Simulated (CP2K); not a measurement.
TiS, 2 atoms in the cell. It takes space group P-6m2 (No. 187, hexagonal). The conventional cell has a = 3.609 Å, b = 3.609 Å, c = 3.522 Å, α = 90.00°, β = 90.00°, γ = 120.00°. Around Ti (site symmetry -6m2) lie 6 S at 2.73 Å. S (site symmetry -6m2) is surrounded by 6 Ti at 2.73 Å. The cell comes from a database or a generator and needn't be the stable form of this composition.

```yaml
Program: CP2K 2026.2
Task: single point
Functional: PBE
Potentials_or_basis: POTENTIAL_UZH Ti GTH-PBE-q12, S GTH-PBE-q6; TZVP-MOLOPT-PBE-GTH basis
Density_cutoff: 9184 eV
k_mesh: 9 × 9 × 8
Occupations: fermi-dirac, width 0.05 eV
Spin: no spin polarisation
SCF_solver: diagonalisation with k points
Quickstep_method: GPW
EPS_DEFAULT: 1.0E-9
EPS_SCF: 1.0E-6
MAX_SCF: 100
SCF_GUESS: ATOMIC
k_points_reduced_by_the_point_group: yes
Mesh_centred_on_Gamma: yes
CHOLESKY: OFF
EPS_EIGVAL: 1.0E-7
MIXING_METHOD: BROYDEN_MIXING
MIXING_ALPHA: 0.4
NBUFFER: 8
NGRIDS: 4
Basis_sets: Ti TZVP-MOLOPT-PBE-GTH-q12, S TZVP-MOLOPT-PBE-GTH-q6
Potentials: Ti GTH-PBE-q12 of POTENTIAL_UZH, S GTH-PBE-q6 of POTENTIAL_UZH
ADDED_MOS: "[13]"
REL_CUTOFF_Ry: 60 Ry
MIXING_BETA_1/bohr: 1.5 1/bohr
CUTOFF_of_the_grids: 675 Ry
```

Potentials or basis: POTENTIAL_UZH Ti GTH-PBE-q12, S GTH-PBE-q6; TZVP-MOLOPT-PBE-GTH basis.

The run is started by

```sh
$ OMP_NUM_THREADS=1 cp2k.psmp -i tis_scf.inp -o tis_scf.out
```

Hardware: 1 thread of Arm Neoverse V1, on a shared host.

**Question.** Estimate the wall time of this run.

**Answer.** Run time: 46 s on 1 thread of Arm Neoverse V1, on a shared host, peak memory 0.34 GiB. Counts: scf iterations 14, k points 60, basis 52, bands 22, force evaluations 1.
